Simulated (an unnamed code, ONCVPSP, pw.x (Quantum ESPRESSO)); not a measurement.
## pw.x on bcc C: one setting changed

Potential: optimised norm-conserving Vanderbilt (ONCV), ONCVPSP 4.0.1.1 (patched build), PBE; core [He], reference 2s2 2p2; waves: 2s: rc 1.20 bohr, ncon 4, nbas 9, qcut 6.8 1/bohr, 1 projector; 2p: rc 1.95 bohr, ncon 4, nbas 9, qcut 7.1 1/bohr, 2 projectors, debl 3.6 Ha; local part: polynomial inside 0.80 bohr (lpopt 5, dvloc0 0 Ha); core correction: none.

The reference run (k-mesh 18³, cutoffs 55/220 Ry, Fermi–Dirac 0.01 Ry, mixing_beta 0.4, conv_thr 1e-9, no spin) gives 3.46 GPa at 6.554 Å³/atom, where all-electron LAPW gives 4.10 GPa. This run, with its own iteration cap, changes ecutwfc (ecutrho with it) to 5, a wrong or extreme entry chosen on purpose.

```
&control
  calculation='scf', prefix='x', pseudo_dir='./', outdir='./tmp', tstress=.true., disk_io='none'
/
&system
  ibrav=0, nat=1, ntyp=1, ecutwfc=5, ecutrho=20, nbnd=9,
  occupations='smearing', smearing='fd', degauss=0.01
/
&electrons
  conv_thr=1e-09, mixing_beta=0.4, electron_maxstep=70
/
ATOMIC_SPECIES
C 1.0 C.UPF
CELL_PARAMETERS angstrom
  -1.17891406 1.17891406 1.17891406
  1.17891406 -1.17891406 1.17891406
  1.17891406 1.17891406 -1.17891406
ATOMIC_POSITIONS crystal
C 0.0000 0.0000 0.0000
K_POINTS automatic
18 18 18 0 0 0
```

```bash
pw.x < C.scf.in > C.scf.out
```

Task: How does the run end?

Result: It stops with "memory_report: more bands than PWs!".

```
Message from routine setup:
     using ibrav=0 with symmetry is DISCOURAGED, use correct ibrav instead
     lattice parameter (alat)  =       3.8587  a.u.
     unit-cell volume          =      44.2286 (a.u.)^3
     number of electrons       =         4.00
     number of Kohn-Sham states=            9
     kinetic-energy cutoff     =       5.0000  Ry
     charge density cutoff     =      20.0000  Ry
     scf convergence threshold =      1.0E-09
     Exchange-correlation= PBE
     number of k points=   195  Fermi-Dirac smearing, width (Ry)=  0.0100
     Error in routine memory_report (1):
     more bands than PWs!
```

One of the runs behind this, made with ONCVPSP, took 1.8 s on one thread of Arm Neoverse V2. Launch command: `oncvpsp.x < C.dat > C.out`. The host was shared with other jobs, which can slow a run. Quantum ESPRESSO was version 7.5.
